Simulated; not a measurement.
AlGaN2 as one 8-atom ordering (Pmc2_1) on the wurtzite lattice, relaxed with r2SCAN. Al is surrounded by 4 N at 1.89 Å; Ga is surrounded by 4 N at 1.94–1.96 Å; N is surrounded by 2 Al at 1.89 Å and 2 Ga at 1.94 Å; N is surrounded by 2 Al at 1.89 Å and 2 Ga at 1.95–1.96 Å.

Space group Pmc2_1 (No. 26). a = 3.145 Å, b = 5.438 Å, c = 5.092 Å, α = 90.00°, β = 90.00°, γ = 90.00°
```json
{"atom": "Al", "site": "2a", "symmetry": "m..", "x": "0.0000", "y": "0.3342", "z": "0.0019"}
{"atom": "Ga", "site": "2b", "symmetry": "m..", "x": "0.5000", "y": "0.8317", "z": "0.0014"}
{"atom": "N", "site": "2a", "symmetry": "m..", "x": "0.0000", "y": "0.3404", "z": "0.6302"}
{"atom": "N", "site": "2b", "symmetry": "m..", "x": "0.5000", "y": "0.8266", "z": "0.6164"}
```

4 runs of the program on this cell differ in the functional (and in the settings that go with it). Levels are in eV from each run's valence top; v1 is the last filled band, c1 the first empty one.

Run A, mean stress -0.5 GPa (compression positive):

| point | v5 | v3 | v1 | c1 | c2 | c3 |
| --- | --- | --- | --- | --- | --- | --- |
| Γ | -0.93 | -0.07 | 0.00 | 5.08 | 7.39 | 7.71 |
| X | -3.25 | -1.99 | -1.75 | 7.79 | 7.85 | 9.70 |
| S | -2.50 | -2.06 | -0.66 | 7.16 | 7.68 | 7.90 |
| Y | -1.73 | -0.56 | -0.24 | 7.38 | 7.48 | 8.88 |
| Z | -1.67 | -0.50 | -0.45 | 7.00 | 7.00 | 7.61 |
| U | -3.35 | -1.53 | -1.16 | 8.29 | 8.29 | 8.63 |

Run B, mean stress 0.0 GPa (compression positive):

| point | v5 | v3 | v1 | c1 | c2 | c3 |
| --- | --- | --- | --- | --- | --- | --- |
| Γ | -0.87 | -0.07 | 0.00 | 3.56 | 5.79 | 6.28 |
| X | -3.01 | -1.86 | -1.65 | 6.33 | 6.39 | 7.93 |
| S | -2.37 | -1.91 | -0.63 | 5.67 | 6.19 | 6.47 |
| Y | -1.61 | -0.52 | -0.23 | 5.80 | 5.84 | 7.33 |
| Z | -1.57 | -0.46 | -0.42 | 5.48 | 5.48 | 6.05 |
| U | -3.12 | -1.42 | -1.12 | 6.73 | 6.73 | 7.12 |

Run C, mean stress +5.4 GPa (compression positive):

| point | v5 | v3 | v1 | c1 | c2 | c3 |
| --- | --- | --- | --- | --- | --- | --- |
| Γ | -0.85 | -0.06 | 0.00 | 3.05 | 5.17 | 5.66 |
| X | -2.98 | -1.83 | -1.60 | 5.80 | 5.82 | 7.25 |
| S | -2.31 | -1.88 | -0.61 | 5.06 | 5.66 | 5.86 |
| Y | -1.56 | -0.50 | -0.23 | 5.22 | 5.27 | 6.66 |
| Z | -1.52 | -0.45 | -0.41 | 4.91 | 4.91 | 5.44 |
| U | -3.06 | -1.37 | -1.10 | 6.11 | 6.11 | 6.51 |

Run D, mean stress -0.4 GPa (compression positive):

| point | v5 | v3 | v1 | c1 | c2 | c3 |
| --- | --- | --- | --- | --- | --- | --- |
| Γ | -0.92 | -0.07 | 0.00 | 4.37 | 6.65 | 6.97 |
| X | -3.22 | -1.96 | -1.73 | 7.05 | 7.11 | 8.94 |
| S | -2.49 | -2.03 | -0.65 | 6.42 | 6.93 | 7.15 |
| Y | -1.72 | -0.55 | -0.24 | 6.64 | 6.73 | 8.14 |
| Z | -1.65 | -0.49 | -0.44 | 6.26 | 6.26 | 6.86 |
| U | -3.31 | -1.52 | -1.15 | 7.54 | 7.54 | 7.88 |

Problem. Match the runs to PBE, r2SCAN, HSE06, PBE0.

Solution. A is PBE0, B is r2SCAN, C is PBE, D is HSE06. In order of the gap: PBE 3.05, r2SCAN 3.56, HSE06 4.37, PBE0 5.08 eV. The stress vanishes for r2SCAN, which relaxed the cell.

The cell comes from a prototype generator: it can be a known phase or a hypothetical one. Spin polarisation is off.

Spin-orbit coupling is left out.

The program warns that its thresholds are loose for a hybrid's stress.

The meshes of the hybrids are coarse, so their gaps aren't converged to the digits shown.

Wall times with 8 atoms in the input: PBE band structure, 12 s; r2SCAN single point, 17 s; r2SCAN relaxation, 37 s; PBE relaxation, 41 s; PBE0 single point, 2 min; HSE06 single point, 2.3 min. They ran on 4 threads of Arm Neoverse V1. Launch command: `dft run input.yaml --threads 4 --pin off --max-ram 6451MiB --backend cpu --events-out ev --progress --plain --runs-dir out`. Each time covers all that its run computed. The hosts were shared with other jobs. The program was a development build.
